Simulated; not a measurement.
## H$_{4}$NCl, a known structure type with other elements, at an estimated volume

```
N Cl H
1.0
     3.86098    0.00000    0.00000
     0.00000    3.86098    0.00000
     0.00000    0.00000    3.86098
N Cl H
1 1 4
Cartesian
  0.0000 0.0000 0.0000
  1.9305 1.9305 1.9305
  0.5714 0.5714 0.5714
  0.5714 3.2896 3.2896
  3.2896 3.2896 0.5714
  3.2896 0.5714 3.2896
```

The numbers come from plane-wave PAW DFT: LDA, no spin polarisation, 420 eV, 7×7×7 Γ-centred k points, fermi-dirac occupations (width 0.1 eV). Nothing was relaxed.

Stress: The pressure is 6.2 GPa (compression positive), so with the atoms held at these fractions the cell would first expand; the forces are large, so a full relaxation may end otherwise.
Charges: Bader charges in e: H +0.50, N -1.21, Cl -0.77. In the mean H gives up most and N takes most.
Electronic structure: The gap is 4.71 eV, indirect (the least direct gap found is 4.77 eV). A semilocal functional usually gives too small a gap.
Formation energy: -0.79 eV an atom against the elements' usual phases (free molecules for gases, crystals otherwise, with no correction for O₂ or N₂), so it is bound against them; other compounds may still compete. Relaxing would lower it.
Band edges: Within 0.7 eV of the edges, the states project mainly on Cl p (96 %) below the gap and on H s (55 %) and N s (29 %) above it.

Origin: a known structure type with other elements, at an estimated volume, so it need not be a known compound. Caveats: atoms or cell far from equilibrium.

Time and hardware: the run behind this (6 atoms in its input) took 66 s on one thread (processor not recorded). The program was a development build.
